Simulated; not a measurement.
# LuHg (CsCl type): a single-point run

Wanted: a converged single-point run for LuHg (CsCl type), and a check of what comes out. The structure is shown as the input types it.

Computed with an electronic-structure code (DFT PBE, scalar-relativistic, plane waves, PAW, unless a step's input says otherwise).

### Step 1. The starting structure

Symmetry: Pm-3m, No. 221, cubic system. Conventional cell: a = 3.607 Å, b = 3.607 Å, c = 3.607 Å, α = 90.00°, β = 90.00°, γ = 90.00°. Lu (site symmetry m-3m) has 8 Hg at 3.12 Å as nearest neighbours. Around Hg (site symmetry m-3m) lie 8 Lu at 3.12 Å.

Structure file:

```cif
data_structure
_symmetry_space_group_name_H-M 'Pm-3m'
_symmetry_Int_Tables_number 221
_cell_length_a 3.6070
_cell_length_b 3.6070
_cell_length_c 3.6070
_cell_angle_alpha 90.000
_cell_angle_beta 90.000
_cell_angle_gamma 90.000
_cell_volume 46.93
loop_
_atom_site_label
_atom_site_type_symbol
_atom_site_symmetry_multiplicity
_atom_site_Wyckoff_symbol
_atom_site_fract_x
_atom_site_fract_y
_atom_site_fract_z
_atom_site_occupancy
Lu1 Lu 1 a 0.00000 0.00000 0.00000 1
Hg1 Hg 1 b 0.50000 0.50000 0.50000 1
```

### Step 2. Input and run

File input.yaml:

```yaml
crystal:
  lattice:
    - [3.6069977059, 0.0, 0.0]
    - [0.0, 3.6069977059, 0.0]
    - [0.0, 0.0, 3.6069977059]
  atoms:
    - { symbol: Lu, position: [0.0, 0.0, 0.0] }
    - { symbol: Hg, position: [0.5, 0.5, 0.5] }
basis:
  ecutwfc: 420
  ecutrho_ratio: 4
kpoints:
  mp_grid: { grid: [8, 8, 8] }
hamiltonian:
  xc: pbe
scf:
  max_iter: 50
output:
  forces: true
  stress: true
```

Run with:

```
dft run input.yaml --threads 4 --pin off --max-ram 6144MiB --backend cpu --events-out ev --progress --plain --runs-dir out
```

The log of the run:

```text
Error: YAML parse error: `scf.occupations.method` is required: fixed only where the cell keeps a band gap throughout the run, explicit beside scf.occupations.values (under evaluate: without them), else a smearing such as fermi_dirac (scf.occupations.width is optional; its entry in the input reference gives the default)
```

Run time: 0.02 s. Hardware: 4 threads of Arm Neoverse V2, shared host; peak memory 0.021 GiB.

### Step 3. Reading the log

Nothing was computed: the input was turned down at the start. Its message: «`scf.occupations.method` is required: fixed only where the cell keeps a band gap throughout the run, explicit beside scf.occupations.values (under evaluate: without them) ...»

In the input, scf.occupations.method is missing; scf.occupations.width is missing. A block that this kind of run needs isn't there.

Fix: set scf.occupations.method to gaussian and scf.occupations.width to 0.05.

### Step 4. Second try

Besides the cure, the input differs in scf.max_iter, output requests.

Edit input.yaml of step 2 so:

```diff
@@ -16,3 +16,3 @@
 scf:
-  max_iter: 50
+  occupations: { method: gaussian, width: 0.05 }
 output:
@@ -20 +20,2 @@
   stress: true
+  eigenvalues: true
```

Run with:

```
dft run input.yaml --threads 4 --pin off --max-ram 6144MiB --backend cpu --events-out ev --progress --plain --runs-dir out
```

Excerpt of the output:

```text
[...]
Basis set: ecut = 420 eV, 925 PW (Γ), exchange–correlation on 50×50×50 points (8 copies of the dense FFT grid, shifted against one another)
[...]
k-points: 35 of 512
[...]
SCF iter   1: F=—  HF=-28546.746135 eV  |F-HF|=—  |Δ(HF+E_count)|=         —  Δρ=8.66e-4  dr2=4.16e-4  ethr=1.77e-3  ⟨swp⟩=5.4  Hψ=4767  notcnv=0
preconditioner: auto → Kerker (q_TF=auto, 2.709 Å⁻¹)  [metal: Δε(μ)=0.048 eV  Ē_g=12.261 eV  σ=0.050 eV  W_gap=0.50  n_scr=18 (ndim 8)  ℏωp=32.1 eV  f_vac=0.000  D(μ)=2.68/eV (n_scr^D=26)]
SCF iter   2: F=—  HF=-28546.745336 eV  |F-HF|=—  |Δ(HF+E_count)|=   7.99e-4  Δρ=6.09e-4  dr2=2.02e-4  ethr=9.24e-7  ⟨swp⟩=3.4  Hψ=2956  notcnv=0  defer=6
[...]
SCF iter   6: F=—  HF=-28546.745263 eV  |F-HF|=—  |Δ(HF+E_count)|=   3.89e-8  Δρ=1.17e-5  dr2=4.63e-8  ethr=2.22e-10  ⟨swp⟩=9.7  Hψ=6062  notcnv=0
SCF iter   7: F=-28546.745263 eV  HF=-28546.745263 eV  |F-HF|=1.40e-9  |Δ(HF+E_count)|=   2.72e-8  Δρ=3.00e-6  dr2=3.64e-9  ethr=1.03e-10  ⟨swp⟩=5.3  Hψ=4036  notcnv=0
[...]
SCF converged after 7 iterations
Free energy (F): -28546.745263 eV
[...]
E sigma→0 (E₀):  -28546.743602 eV
[...]
Fermi energy:    16.881386 eV
[...]
  P = ⅓ Tr σ = 2.9384 GPa (29.384 kbar)
[...]
```

It took 1.3 s on 4 threads of Arm Neoverse V2, shared host; peak memory 0.35 GiB.

### Step 5. What came out

| quantity | value |
| --- | --- |
| first try | refused |
| cause | required setting missing |
| second try | converged, 7 SCF cycles |
| energy (zero set by the potentials) | -28546.7453 eV |
| pressure | 2.94 GPa |
| gap on the mesh | none (metal on this mesh) |
| largest force | 0.000 eV/Å |

With the input mended the run converges in 7 SCF cycles.
